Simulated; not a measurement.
Free-standing sheet of W2CF2 (a trial structure of the M2XT2 hcp type):

```
W C F
1.0
     2.96003    0.00000    0.00000
    -1.48001    2.56346    0.00000
     0.00000    0.00000   34.00000
W C F
2 1 2
Direct
  0.33333 0.66667 0.53573
  0.66667 0.33333 0.46427
  0.00000 0.00000 0.50000
  0.00000 0.00000 0.58123
  0.00000 0.00000 0.41877
```

Theory: DFT PBE+D3(BJ), scalar-relativistic, plane waves, PAW. Settings: cutoff 420 eV, Γ-centred mesh 15×15×1 on the computed 5-atom cell, Gaussian smearing of 0.10 eV; no spin polarisation. No periodic images along c.

Without a field its gap is none (metal or semimetal).

(1) An external electric field is applied along +c with the atoms held. How do the gap, the energy and the largest force respond?

Spin-orbit coupling is left out, which matters for the bands of heavy elements. Spin polarisation was left out, and a magnetic state may lie lower.

Results:

(1)
```tsv
field (V/Å)	gap	ΔE (meV/cell)	largest force (eV/Å)
-0.20	none (metal or semimetal)	-5.0	0.076
+0.10	none (metal or semimetal)	-1.3	0.038
+0.20	none (metal or semimetal)	-5.0	0.076
+0.35	none (metal or semimetal)	-15.4	0.134
```

Wall time of the runs with 5 atoms in the input: PBE+D3(BJ) single point (4 runs), 18 to 19 s each; PBE+D3(BJ) cell relaxation, 59 s. They ran on one thread (processor not recorded). This isn't a like-for-like benchmark. The program was a development build.
